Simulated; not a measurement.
# H10SO8 — ¹⁷O NMR of the central transition

Cell: a COD entry, its atoms then relaxed with PBE in this cell.

```cif
data_H10SO8
_symmetry_space_group_name_H-M 'P-42_1c'
_symmetry_Int_Tables_number 114
_cell_length_a 7.4840
_cell_length_b 7.4840
_cell_length_c 6.3490
_cell_angle_alpha 90.000
_cell_angle_beta 90.000
_cell_angle_gamma 90.000
loop_
_atom_site_label
_atom_site_type_symbol
_atom_site_symmetry_multiplicity
_atom_site_Wyckoff_symbol
_atom_site_fract_x
_atom_site_fract_y
_atom_site_fract_z
H1 H 8 e 0.0040 0.2673 0.6895
H9 H 4 d 0.0000 0.5000 0.5916
H13 H 8 e 0.1903 0.3516 0.6069
S S 2 a 0.0000 0.0000 0.0000
O23 O 8 e 0.1363 0.0923 0.1338
O31 O 8 e 0.0578 0.3490 0.5817
```

One atom of each set is listed.

Level of theory: DFT, r2SCAN, plane waves and PAW, scalar-relativistic, 500 eV cutoff, Γ-centred 3×3×4 k-points, Fermi–Dirac smearing 0.02 eV.

¹⁷O has I = 5/2 and Q = -25.58 mb (Pyykkö 2018); at 21.1 T its Larmor frequency is ν₀ = 121.8 MHz. Only the quadrupole interaction is simulated: positions count from each site's isotropic chemical shift, and J coupling is left out, as are shift anisotropy and dipolar coupling, which fast spinning averages.

Q: Simulate the second-order pattern (fast magic-angle spinning, Gaussian broadening 0.4 kHz) of site O23 (1 S at 1.50 Å; also 2 H at 1.64–1.65 Å).

A: The calculation gives C_Q = -8.76 MHz and η = 0.21, so ν_Q = 1.31 MHz and the centre of gravity lies at -31.5 ppm (-3.84 kHz).

(offset (kHz), height): (-9.947, 0), (-9.637, 2), (-9.326, 6), (-9.016, 7), (-8.705, 8), (-8.395, 8), (-8.084, 8), (-7.774, 8), (-7.464, 9), (-7.153, 9), (-6.843, 11), (-6.532, 26), (-6.222, 48), (-5.911, 64), (-5.601, 87), (-5.290, 80), (-4.980, 65), (-4.669, 59), (-4.359, 56), (-4.048, 55), (-3.738, 55), (-3.427, 56), (-3.117, 59), (-2.807, 63), (-2.496, 72), (-2.186, 91), (-1.875, 100), (-1.565, 79), (-1.254, 65), (-0.944, 41), (-0.633, 7), (-0.323, 0)

At O23 V_zz points along its bond to S (within 1°).

The largest force is 0.7 eV/Å, so the atoms aren't at the calculated equilibrium and relaxing them would move these values.

The run took 84 s of wall time (84 s of CPU time) and 1.3 GiB at its peak, on 1 thread of Arm Neoverse V2 (aarch64; 8 cores open to the job, memory cap 2.5 GiB, no GPU), a shared host with a load of 0.5 a core.
